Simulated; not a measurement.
## Br-81 NMR of the central transition in H4BrN at a changed volume

Cell: a structure deposited in the COD, relaxed with PBE at fixed cell and then changed (volume scaled by 1.02).

```cif
data_H4BrN
_symmetry_space_group_name_H-M 'P4/nmm:1'
_symmetry_Int_Tables_number 129
_cell_length_a 5.8646
_cell_length_b 5.8646
_cell_length_c 4.1634
_cell_angle_alpha 90.000
_cell_angle_beta 90.000
_cell_angle_gamma 90.000
loop_
_atom_site_label
_atom_site_type_symbol
_atom_site_symmetry_multiplicity
_atom_site_Wyckoff_symbol
_atom_site_fract_x
_atom_site_fract_y
_atom_site_fract_z
H H 8 i 0.0000 0.1472 0.1440
Br Br 2 c 0.0000 0.5000 0.4251
N N 2 a 0.0000 0.0000 0.0000
```

One atom of each set is listed.

All values are calculated (DFT, PBE, plane waves and PAW, scalar-relativistic, 420 eV cutoff, Γ-centred 5×5×7 k-points, Fermi–Dirac smearing 0.02 eV), not measured.

Br-81 has I = 3/2 and Q = 257.9 mb (Pyykkö 2018); at 18.8 T its Larmor frequency is ν₀ = 216.9 MHz. Only the quadrupole interaction is simulated: positions count from each site's isotropic chemical shift, and shift anisotropy, dipolar and J coupling are left out.

Simulated pattern of one Br site (static powder, Gaussian broadening 20 kHz):

offset (kHz), height and a bar:
```
   -245.5          6 #
   -228.5         79 #######################
   -211.4        100 ##############################
   -194.3         65 ###################
   -177.3         52 ###############
   -160.2         45 #############
   -143.2         41 ###########
   -126.1         38 ###########
   -109.1         36 ##########
    -92.0         35 ##########
    -75.0         34 #########
    -57.9         33 #########
    -40.9         33 #########
    -23.8         33 #########
     -6.8         31 ########
     10.3         27 #######
     27.3         27 #######
     44.4         29 ########
     61.4         32 #########
     78.5         37 ##########
     95.6         46 #############
    112.6         71 #####################
    129.7         56 ################
    146.7          5
```

**Question.** Which |C_Q| and η does the pattern imply?

**Answer.** The pattern spans 353 kHz before broadening and its centre of gravity is at -67.7 kHz, which fixes P_Q; the places of the horns and steps fix η. That gives P_Q = 24.2 MHz, |C_Q| = 24.2 MHz and η = 0.00. The sign of C_Q can't be read from the pattern.

An axis of threefold or higher order runs through Br, so V_zz lies along it and η is zero.

The atoms aren't relaxed in the changed cell (largest force 0.3 eV/Å).

Timing: the run behind this (12 atoms in its input) needed 14 s (wall time) on one thread of Intel Xeon Platinum 8488C (Sapphire Rapids). The command was `dft run input.yaml --threads 1 --pin off --max-ram 2560MiB --backend cpu --events-out ev --progress --plain --runs-dir out`. The host was shared, so the time is rough. The program was a development build.
